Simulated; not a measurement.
Method: DFT PBE, scalar-relativistic, plane waves, PAW. Cutoff 420 eV, Γ-centred meshes of about 0.25 Å⁻¹ or finer for metals and 0.3 Å⁻¹ for insulators (2π included), Gaussian smearing. No spin polarisation.

These relaxed cells of Al3Cu2 both derive from the fcc lattice, more or less distorted, and differ in how Al and Cu are arranged on its sites.

Cell 1.

```xyz
5
Lattice="1.4188 0.8191 10.3102 -1.4188 0.8191 10.3102 0.0000 -1.6382 10.3102" Properties=species:S:1:pos:R:3 pbc="T T T"
Al    0.0000    0.0000    6.2966
Al    0.0000    0.0000   24.6340
Al    0.0000    0.0000    0.0000
Cu    0.0000    0.0000   18.5982
Cu    0.0000    0.0000   12.3325
```

Cell 2.

```xyz
10
Lattice="6.1735 0.0000 0.0000 0.0000 6.1735 0.0000 0.0000 0.0000 3.7458" Properties=species:S:1:pos:R:3 pbc="T T T"
Al    0.0000    0.0000    0.0000
Al    5.5244    4.2828    1.8729
Al    0.6491    1.8907    1.8729
Al    1.8907    5.5244    1.8729
Al    4.2828    0.6491    1.8729
Al    3.0868    3.0868    1.8729
Cu    1.2376    3.6997    0.0000
Cu    2.4738    1.2376    0.0000
Cu    3.6997    4.9359    0.0000
Cu    4.9359    2.4738    0.0000
```

Question: Which ordering is lower in energy, and by how much?

Answer: Cell 1 (R-3m) is lower; cell 2 (P4/m) lies 12 meV/atom higher. Cell 1, 14.4 Å³/atom, no gap on its mesh: Al on a site of symmetry 3m is surrounded by 3 Cu at 2.58 Å and 9 Al at 2.81–2.84 Å; around Al on a site of symmetry -3m lie 6 Cu at 2.60 Å and 6 Al at 2.84 Å; Cu has 6 Al at 2.58–2.60 Å and 6 Cu at 2.84 Å. Cell 2, 14.3 Å³/atom, no gap on its mesh: Al on a site of symmetry 4/m has 8 Al at 2.74 Å and 4 Cu at 2.77 Å; around Al on a site of symmetry m lie 6 Cu at 2.67–2.72 Å and 6 Al at 2.72–2.83 Å; Al on a second site of symmetry 4/m has 8 Cu at 2.70 Å and 4 Al at 2.72 Å; Cu is surrounded by 9 Al at 2.67–2.77 Å and 3 Cu at 2.75–2.76 Å. Another cell of the search lies lower still, by 61 meV/atom.

The k mesh leaves some 4 meV/atom of noise in the energy of each metallic cell. Cells relaxed within their symmetry can be saddle points. Other orderings may lie lower.

Cost: 3 of the runs behind this (PBE cell relaxation; inputs of 5 to 10 atoms) took 50 s to 2.4 min of wall time each, on one thread of AMD EPYC 7R43 (Zen 3). Launch command: `dft run input.yaml --threads 1 --pin off --max-ram 2560MiB --backend cpu --events-out ev --progress --plain --runs-dir out`. The hosts were shared, so the times are rough. The program was a development build.
